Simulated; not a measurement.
Molecular dynamics on a 2×2×1 supercell (16 atoms) of SrHfN2 (ordering on wurtzite), relaxed with r2SCAN. Forces come from PBEsol in a plane-wave code: Langevin thermostat and barostat (NPT), 1000 K, steps of 1 fs. Classical nuclei, no spin polarisation; a few dozen steps show the first response, not equilibrium. The structure comes from a prototype and may be hypothetical.

```yaml
crystal:
  lattice:
    - [7.365289841, 0.0, 0.0]
    - [-3.6826449205, 6.3785281086, 0.0]
    - [0.0, 0.0, 6.2117742813]
  atoms:
    - { symbol: Sr, position: [0.1666666667, 0.3333333333, -0.0121731984] }
    - { symbol: Hf, position: [0.3333333333, 0.1666666667, 0.513033367] }
    - { symbol: "N", position: [0.1666666667, 0.3333333333, 0.4293199658] }
    - { symbol: "N", position: [0.3333333333, 0.1666666667, 0.8198198656] }
    - { symbol: Sr, position: [0.1666666667, 0.8333333333, -0.0121731984] }
    - { symbol: Hf, position: [0.3333333333, 0.6666666667, 0.513033367] }
    - { symbol: "N", position: [0.1666666667, 0.8333333333, 0.4293199658] }
    - { symbol: "N", position: [0.3333333333, 0.6666666667, 0.8198198656] }
    - { symbol: Sr, position: [0.6666666667, 0.3333333333, -0.0121731984] }
    - { symbol: Hf, position: [0.8333333333, 0.1666666667, 0.513033367] }
    - { symbol: "N", position: [0.6666666667, 0.3333333333, 0.4293199658] }
    - { symbol: "N", position: [0.8333333333, 0.1666666667, 0.8198198656] }
    - { symbol: Sr, position: [0.6666666667, 0.8333333333, -0.0121731984] }
    - { symbol: Hf, position: [0.8333333333, 0.6666666667, 0.513033367] }
    - { symbol: "N", position: [0.6666666667, 0.8333333333, 0.4293199658] }
    - { symbol: "N", position: [0.8333333333, 0.6666666667, 0.8198198656] }
kpoints:
  mp_grid: { grid: [3, 3, 3] }
hamiltonian:
  xc: pbesol
scf:
  occupations: { method: fermi_dirac, width: 0.086 }
md:
  ensemble: npt_langevin
  temperature: 1000
  timestep: 1.0
  n_steps: 20
  initial_velocities: maxwell_boltzmann
  seed: 4286
```

Run as `dft run input.yaml --threads 4 --pin off --max-ram 3686MiB --backend cpu --events-out ev --progress --plain --runs-dir out`. Wall time 4.6 min on 4 threads of Arm Neoverse V2, with other jobs on the host; peak host memory 1.4 GiB.

```csv
step,t (fs),T (K),free energy F from step 0 (meV/atom),kinetic energy (meV/atom),pressure (GPa),volume (Å³/atom),largest force (eV/Å)
0,0,938,0.0,121.2,-1.23,18.24,0.22
1,1,973,0.6,125.7,-1.27,18.24,0.37
2,2,1003,2.4,129.6,-1.24,18.23,0.60
3,3,1047,5.5,135.4,-1.17,18.21,1.01
4,4,977,9.7,126.3,-1.16,18.20,1.42
5,5,1014,14.9,131.1,-1.05,18.18,1.82
6,6,917,20.8,118.5,-1.04,18.17,2.21
7,7,830,27.1,107.3,-1.02,18.15,2.57
8,8,757,33.6,97.9,-0.95,18.13,2.90
9,9,701,40.0,90.6,-0.86,18.11,3.20
10,10,602,45.8,77.8,-0.80,18.09,3.47
11,11,576,50.8,74.5,-0.69,18.06,3.69
12,12,529,54.7,68.4,-0.61,18.04,3.84
13,13,509,57.7,65.9,-0.52,18.01,3.93
14,14,500,59.7,64.6,-0.46,17.99,3.96
15,15,482,60.5,62.3,-0.42,17.97,3.93
16,16,575,60.4,74.3,-0.28,17.95,3.84
17,17,596,59.6,77.0,-0.20,17.93,3.69
18,18,625,58.2,80.8,-0.11,17.91,3.46
19,19,658,56.4,85.0,-0.01,17.88,3.21
20,20,648,54.3,83.8,0.07,17.85,2.93
```

The temperature starts at 938 K, is lowest at step 15 (482 K, 15 fs) and ends at 648 K. The thermostat hasn't had time to restore it. The atoms start on their lattice sites with kinetic energy alone, so much of it first passes into potential energy.

Positions (Å) and forces (eV/Å) at step 20:
```
cell (Å): 7.313 0.000 0.000; -3.656 6.333 0.000; 0.000 0.000 6.168
Sr   0.009   2.136  -0.047     0.317  -0.042  -0.634
Hf   1.855   1.088   3.178     0.224  -1.408   0.713
N    0.056   2.076   2.697    -0.682  -0.216  -0.327
N    1.847   0.955   5.112    -0.315   0.686  -0.375
Sr  -1.890   5.174  -0.068     0.245   0.397  -0.093
Hf   0.026   4.157   3.124    -1.058   1.046   1.097
N   -1.854   5.273   2.567     0.354   0.000   0.454
N    0.043   4.309   5.051    -0.251  -0.902  -0.240
Sr   3.684   2.118  -0.036    -1.876   0.686   0.371
Hf   5.524   1.064   3.127    -1.072  -0.052   1.340
N    3.618   2.210   2.714     0.847  -1.705  -0.751
N    5.340   1.251   5.036     2.266  -1.423  -1.201
Sr   1.731   5.385   0.024     0.666  -0.073  -0.960
Hf   3.630   4.192   3.139     0.170   1.394   1.210
N    1.771   5.147   2.631     0.587   1.420  -0.210
N    3.567   4.226   5.089    -0.422   0.192  -0.394
```
